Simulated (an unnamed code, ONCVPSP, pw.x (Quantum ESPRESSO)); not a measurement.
**From atom to crystal: ONCV potential for H (Z = 1)**

hydrogen (H), optimised norm-conserving Vanderbilt (ONCV), made with ONCVPSP 4.0.1.1 (patched build) (PBE, scalar-relativistic). Core none, reference 1s1. Waves: 1s: rc 1.20 bohr, ncon 3, nbas 7, qcut 5.6 1/bohr, 1 projector; p scattering state at 0.23 Ha: rc 0.90 bohr, ncon 3, nbas 7, qcut 11.1 1/bohr, 2 projectors, debl 3 Ha. Local part: polynomial inside 0.75 bohr (lpopt 5, dvloc0 6 Ha). Core correction: none.

Atomic tests: cutoffs needed: 12 Ha and 23 Ha (the cutoffs (Ha) at which the residual kinetic energy of the hardest occupied pseudo-wave falls to 1 and 0.1 mHa per electron); ghost test: no bound ghost flagged; no localised positive-energy state flagged.

Crystal test: fcc H in pw.x 7.5, no spin, 18³ k-points, Fermi–Dirac smearing 0.01 Ry, cutoffs 55/220 Ry. The reference is all-electron LAPW (unnamed code) with the same functional, mesh and smearing; V0 and B0 come from Birch–Murnaghan fits to the pressures at five volumes. Errors are pseudo minus all-electron; Δ is the rms difference of the E(V) curves that follow from these fits, minima aligned, over ±6 % about the mean V0. Mesh and smearing are coarse, so the numbers serve the comparison and aren't converged zero-temperature values; the lattice is a test structure that the element need not adopt.

| V (Å³/atom) | P all-electron (GPa) | P pseudo (GPa) |
| --- | --- | --- |
| 2.826 | 5.78 | 5.19 |
| 2.901 | 2.63 | 2.08 |
| 2.975 | -0.20 | -0.72 |
| 3.049 | -2.74 | -3.23 |
| 3.124 | -5.03 | -5.49 |

All-electron: a0 = 2.282 Å (V0 = 2.97 Å³/atom), B0 = 107.9 GPa.

Pseudopotential: mean pressure error (GPa): -0.52; a0 (Å): 2.278; a0 error (%): -0.16; B0 error (%): +0.4; Δ (meV/atom): 0.3.

At the middle volume, how do free energy and pressure move when the wave cutoff is lowered (ecutrho kept at four times it)?

| cutoff (Ry) | shift of F (meV/atom) | shift of P (GPa) |
| --- | --- | --- |
| 25 | +21.7 | -3.89 |
| 33 | +1.8 | -0.33 |
| 44 | +0.6 | +0.14 |

The run at the middle volume (195 k-points, 3 iterations) took about 1.8 s on one core of a shared host (Intel(R) Xeon(R) Platinum 8259CL CPU @ 2.50GHz, 96 threads, 755 GiB, load 26).
